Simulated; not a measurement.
**SrTe (WC type): other levels of theory at one geometry**

One table from this session's results is given with a row withheld; the runs are named, their logs left out.

Computed with an electronic-structure code (DFT at several levels, plane waves, PAW, unless a step's input says otherwise).

1 further run of the same task is left out (it didn't finish). Runs told in other sessions of the task aren't counted.

### The structure to begin with

It takes space group P-6m2 (No. 187, hexagonal). The conventional cell has a = 4.591 Å, b = 4.591 Å, c = 4.220 Å, α = 90.00°, β = 90.00°, γ = 120.00°. Sr (site symmetry -6m2) has 6 Te at 3.39 Å in its first shell of neighbours. Te (site symmetry -6m2) has 6 Sr at 3.39 Å in its first shell of neighbours.

Structure file:

```
Sr Te
1.0
     4.59066    0.00000    0.00000
    -2.29533    3.97563    0.00000
     0.00000    0.00000    4.22001
Sr Te
1 1
Direct
  0.00000 0.00000 0.00000
  0.66667 0.33333 0.50000
```

This cell comes from an earlier session at PBE: 38.509 Å³/atom at -0.01 GPa, on a 10×10×8 mesh, mesh gap 1.86 eV.

Levels to run: PBE+SOC; r²SCAN; PBEsol; LDA; HSE06. Hardware: 2 threads of Arm Neoverse V2, shared host.

The first run:

Contents of input.yaml:

```yaml
crystal:
  lattice:
    - [4.5906601557, 0.0, 0.0]
    - [-2.2953300779, 3.975628315, 0.0]
    - [0.0, 0.0, 4.2200145727]
  atoms:
    - { symbol: Sr, position: [0.0, 0.0, 0.0] }
    - { symbol: Te, position: [0.6666666667, 0.3333333333, 0.5] }
basis:
  ecutwfc: 420
  ecutrho_ratio: 4
kpoints:
  mp_grid: { grid: [10, 10, 8] }
hamiltonian:
  xc: pbe
scf:
  occupations: { method: gaussian, width: 0.05 }
output:
  forces: true
  stress: true
  eigenvalues: true
  populations: true
  dos: { projected: true, de: 0.02 }
  write_density: true
  write_potential: true
  elf: true
  volumetric_format: npy
magnetization:
  noncollinear: true
  spin_orbit: true
```

Started as:

```sh
$ dft run input.yaml --threads 2 --pin off --max-ram 2662MiB --backend cpu --events-out ev --progress --plain --runs-dir out
```

Among the steps run: PBE+SOC; r²SCAN; PBEsol; LDA; HSE06.

One table of the session follows, with a row left open; its other results are not shown here.

```
  level  gap on the mesh (eV)  pressure (GPa)
    PBE                  1.86             0.0
    LDA                  1.69            -2.7
 PBEsol                  1.77            -1.6
PBE+SOC                  1.73             0.0
 r²SCAN                  2.29            -0.2
  HSE06                     ?               ?
```

Estimate the missing values for HSE06.

As computed: gap on the mesh (eV): 2.65; pressure (GPa): -0.3. In the column «gap on the mesh (eV)» it is the highest.

The pressure runs from -2.7 GPa (LDA) to 0.0 GPa (PBE+SOC); a negative pressure means that level wants a smaller cell, a positive one a larger cell. The gap is widest with HSE06 (2.65 eV) and narrowest with LDA (1.69 eV). Total energies of different levels have different zeros and can't be compared.

To keep in mind: Warnings in the runs' records: stress exchange threshold loose, stress scf threshold loose.

Wall time of the runs with 2 atoms in the input: LDA single point, 5.4 s; PBEsol single point, 5.5 s; r2SCAN single point, 13 s; HSE06 single point, 15 s; PBE single point, 28 s; PBE single point with spin-orbit coupling, 33 s. They ran on 2 threads of Arm Neoverse V2. This isn't a like-for-like benchmark. The machines were shared, and the program was a development build.
